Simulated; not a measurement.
Theory: DFT PBE, scalar-relativistic, plane waves, PAW. Settings: cutoff 420 eV, Γ-centred meshes spaced at most about 0.3 Å⁻¹, and about 0.25 Å⁻¹ or finer for metals (2π included), Gaussian smearing. Spin is collinear in cells that carry moments; the others ran without spin or lost their moments.

These are static total energies at zero pressure.

Two relaxed structures of Al₃NiIr:

A. (no moments)

```xyz
5
Lattice="4.3277 0.0000 0.0000 0.0000 4.3277 0.0000 0.0000 0.0000 4.3277" Properties=species:S:1:pos:R:3 pbc="T T T"
Al    2.1639    2.1639    0.0000
Al    2.1639    0.0000    2.1639
Al    0.0000    2.1639    2.1639
Ni    2.1639    2.1639    2.1639
Ir    0.0000    0.0000    0.0000
```

B. (parallel moments up to 0.5 μB)

```xyz
5
Lattice="4.6677 0.0000 0.0000 0.0000 4.6677 0.0000 0.0000 0.0000 4.6677" Properties=species:S:1:pos:R:3 pbc="T T T"
Al    2.3339    0.0000    0.0000
Al    0.0000    2.3339    0.0000
Al    0.0000    0.0000    2.3339
Ir    0.0000    0.0000    0.0000
Ni    2.3339    2.3339    2.3339
```

Question: Which arrangement of the elements on these sites is preferred, and by what margin?

Answer: A is lower, by 26 meV/atom. The two share one framework of sites and differ in which element sits where. A has the antiperovskite type, space group Pm-3m (No. 221), 16.2 Å³/atom and no gap on its mesh; B has the antiperovskite type, space group Pm-3m (No. 221), 20.3 Å³/atom and no gap. Counting all near atoms (those within 1.25 times the shortest distance at each site; a plus sign parts nearer from farther groups), A has Al 2, Ni 6, Ir 12+8 and B has Al 2, Ni 12+8, Ir 6. Their magnetic states differ too. The denser one is the lower, and pressure would at first widen the difference. Even the lower one lies +0.18 eV/atom against the reference forms of the elements (uncorrected), so neither is stable at this level. In A, around Al lie 2 Ni at 2.16 Å, 4 Ir at 3.06 Å and 8 Al at 3.06 Å; Ni is surrounded by 6 Al at 2.16 Å; around Ir lie 12 Al at 3.06 Å. In B, around Al lie 2 Ir at 2.33 Å, 4 Ni at 3.30 Å and 8 Al at 3.30 Å; Ir has 6 Al at 2.33 Å; around Ni lie 12 Al at 3.30 Å. Both come from invented guesses.

The k mesh leaves some 4 meV/atom of noise in the energy of each metallic cell. These runs have no spin–orbit coupling, which can matter for Ir. Another magnetic order may lie lower.
